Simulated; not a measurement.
# zincblende-structured LuN, explained

Level of theory: DFT, PBEsol, scalar-relativistic, no spin polarisation; plane waves to 420 eV with PAW datasets, Γ-centred 10×10×10 mesh, 0.05 eV Gaussian smearing. The datasets are the program's generated set soft_2.

The start was a prototype's sites filled with these elements. The Crystallography Open Database lists the compound in space group Fm-3m (rock salt), so this is a trial structure.

The relaxed structure (symmetry read at 0.01 Å). It takes space group F-43m (No. 216, cubic). Conventional cell: a = 5.073 Å, b = 5.073 Å, c = 5.073 Å, α = 90.00°, β = 90.00°, γ = 90.00°. Lu (site symmetry -43m) has 4 N at 2.20 Å as nearest neighbours. N (site symmetry -43m) is surrounded by 4 Lu at 2.20 Å. (Neighbours are counted to 15 % beyond the shortest distance.)

Results at this level of theory:

| Property | Result |
| --- | --- |
| Volume | 16.32 Å³/atom |
| Band gap | 2.16 eV |
| Smallest direct gap | 2.18 eV |
| f electrons (orthogonalised atomic orbitals) | Lu 13.97 |
| Formation energy from the elements (0 K, uncorrected) | -1.62 eV/atom |
| Bulk modulus (Birch–Murnaghan) | 131 GPa |
| Pressure derivative B0′ | 4.0 |
| Shear modulus (Hill) | 40 GPa |
| Young's modulus | 109 GPa |
| Poisson's ratio | 0.36 |
| Elastically stable | yes |

Formal charges Lu³⁺, N³⁻ balance and leave closed shells on every ion, so a band insulator is expected, and the gap is 2.16 eV.

What kind of gap is it?

It is indirect by only 0.01 eV, as good as direct: 2.16 eV. Within 0.6 eV of the edges the projected states are 79 % N 2p at the top of the valence band and 86 % Lu 5d at the bottom of the conduction band. The lowest excitation takes an electron from N back to Lu, as in polar semiconductors.

How stiff is it, in energy terms?

B0·V0 = 131.4 GPa × 16.31 Å³ = 13.38 eV/atom sets the scale: near the minimum ΔE ≈ ½ B0 V0 x², with x = V/V0 − 1, and a pressure of 1.3 GPa squeezes the volume by about 1 %. At the ends of the curve: x = −3.9 % predicts 10.4 meV/atom and the run gives 11.1; x = +4.1 % predicts 11.0 meV/atom and the run gives 10.3. The lopsidedness is anharmonic: atoms resist being pushed together more than being pulled apart.

Which Debye temperature follows from the elastic moduli?

K = 131 GPa and G = 40 GPa (Hill). With a density of 9.613 g/cm³ (mean mass 94.5 u, 16.32 Å³/atom), K = 131.3 and G = 39.8 GPa from the unrounded constants, v_l = √((K + 4G/3)/ρ) = 4380 m/s and v_t = √(G/ρ) = 2040 m/s. The mean [(1/v_l³ + 2/v_t³)/3]^(−1/3) is 2290 m/s, and θ_D = (ħ/k_B)(6π²/V)^(1/3) v_m ≈ 270 K, with V the volume an atom.

Semilocal functionals underestimate band gaps, commonly by a third or more. Spin–orbit coupling, which matters for such heavy elements, is left out.

Wall times with 2 atoms in the input, where recorded: PBEsol single point (5 runs), 0.73 to 1.8 s each; PBEsol elastic-constant run, 29 s. They ran on 4 threads (processor not recorded). The times give a sense of scale, and aren't a controlled comparison. The program was a development build.
